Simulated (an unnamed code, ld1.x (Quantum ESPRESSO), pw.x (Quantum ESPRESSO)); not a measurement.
Equation-of-state test of one ultrasoft potential (Nb)

```json
{
 "Element": "niobium",
 "Generator": "ld1.x (Quantum ESPRESSO) 7.5",
 "Type": "ultrasoft",
 "Functional": "PBE",
 "Relativity": "scalar-relativistic",
 "Frozen core": "[Ar] 3d10",
 "Valence charge": "13",
 "Reference configuration": "4s2 4p6 4d4 5s1 5p0",
 "Partial waves": "4s (bound): rcut 1.55, rcutus 1.75 bohr; 5s (bound): rcut 1.55, rcutus 1.75 bohr; 4p (bound): rcut 1.75, rcutus 2.05 bohr; 5p (bound, empty): rcut 1.75, rcutus 2.05 bohr; 4d (bound): rcut 2.10, rcutus 2.65 bohr; 4d channel at 0.15 Ry: rcut 2.10, rcutus 2.65 bohr",
 "Local potential": "all-electron potential smoothed inside 1.55 bohr (lloc = -1)",
 "Core correction": "none",
 "Augmentation charge": "PSQ, inside the norm-conserving radii"
}
```

Crystal test: bcc Nb in pw.x 7.5, no spin, 14³ k-points, Fermi–Dirac smearing 0.01 Ry, cutoffs 40/320 Ry. The lattice is a test structure that the element need not adopt, and mesh and smearing are coarse.

pw.x input:

```
&control
  calculation='scf', prefix='x', pseudo_dir='./', outdir='./tmp', tstress=.true., disk_io='none'
/
&system
  ibrav=0, nat=1, ntyp=1, ecutwfc=40, ecutrho=320, nbnd=14,
  occupations='smearing', smearing='fd', degauss=0.01
/
&electrons
  conv_thr=1e-09, mixing_beta=0.4, electron_maxstep=70
/
ATOMIC_SPECIES
Nb 1.0 Nb.UPF
CELL_PARAMETERS angstrom
  -1.65641822 1.65641822 1.65641822
  1.65641822 -1.65641822 1.65641822
  1.65641822 1.65641822 -1.65641822
ATOMIC_POSITIONS crystal
Nb 0.0000 0.0000 0.0000
K_POINTS automatic
14 14 14 0 0 0
```

```bash
pw.x < Nb.scf.in > Nb.scf.out
```

Problem. How does the run end?

Solution. Failed (cdiaghg: S matrix not positive definite). The atomic test gives a lowest overlap eigenvalue of -0.47 in the s channel. The ghost test of this file was not conclusive. Its overlap operator is not positive definite. The log shows:

```
Message from routine setup:
     using ibrav=0 with symmetry is DISCOURAGED, use correct ibrav instead
     lattice parameter (alat)  =       5.4216  a.u.
     unit-cell volume          =     122.6780 (a.u.)^3
     number of electrons       =        13.00
     number of Kohn-Sham states=           14
     kinetic-energy cutoff     =      40.0000  Ry
     charge density cutoff     =     320.0000  Ry
     scf convergence threshold =      1.0E-09
     Exchange-correlation= PBE
     number of k points=   104  Fermi-Dirac smearing, width (Ry)=  0.0100
     iteration #  1     ecut=    40.00 Ry     beta= 0.40
     Error in routine cdiaghg (47):
     S matrix not positive definite
```
